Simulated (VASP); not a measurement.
Crystal: TiRuN2.

```
Ti Ru N
1.0
     2.69350    0.00000    0.00000
     0.00000    2.69350    0.00000
     0.00000    0.00000    6.24888
Ti Ru N
1 1 2
Direct
  0.50000 0.50000 0.00000
  0.50000 0.50000 0.50000
  0.00000 0.00000 0.74589
  0.00000 0.00000 0.25411
```

The cell was built by a generator and needn't be a form met in nature.

* Program: VASP 6.6.1
* Task: relaxation of cell and atoms
* Functional: PBE
* Potentials or basis: VASP PAW PBE potentials, release 64 (Ti_sv, Ru_pv, N)
* Cutoff: 520 eV
* k mesh: 6 × 6 × 3
* Occupations: gaussian, width 0.15 eV
* Spin: no spin polarisation

At the start: pressure -30.7 GPa; volume 11.33 Å³/atom.

How do energy, volume and symmetry change on relaxing?

Over 11 steps the energy falls by 443.2 meV/atom and the volume is 9.36 Å³/atom (-17.4 %); space group P4/mmm (No. 123, to 0.05 Å).

The path:
```tsv
step	energy change (eV)	largest force (eV/Å)	pressure (GPa)	volume (Å³)
1	0.0000	0.1024	-30.74	45.34
2	-0.8214	0.6712	61.20	32.12
3	-1.6575	0.2714	6.60	36.70
4	-1.6615	0.2738	7.29	36.54
5	-1.6617	0.2815	8.79	36.35
6	-1.7247	0.2847	-1.21	37.70
7	-1.7655	0.2670	1.94	37.19
8	-1.7701	0.1098	-1.35	37.71
9	-1.7709	0.1428	-1.18	37.58
10	-1.7709	0.1547	-1.02	37.55
11	-1.7729	0.0412	0.02	37.44
```

Final structure:
```
CELL_PARAMETERS angstrom
2.66690 0.00000 0.00000
0.00000 2.66690 0.00000
0.00000 0.00000 5.26351
ATOMIC_POSITIONS crystal
Ti 0.50000 0.50000 0.00000
Ru 0.50000 0.50000 0.50000
N 0.00000 0.00000 0.75102
N 0.00000 0.00000 0.24898
```

Caveat: the k mesh is coarse (spacing up to 0.39 Å⁻¹), so the values aren't converged; the volume moved by over 15 % at a fixed basis, so the end points are rough.

Run time: the PBE cell relaxation behind this (4 atoms in its input) needed 48 s (wall time) on one MPI rank of Intel Xeon 6975P-C (Granite Rapids). The command was `mpirun -np 1 vasp_std > vasp.out`. The host was shared with other jobs, which can slow a run.
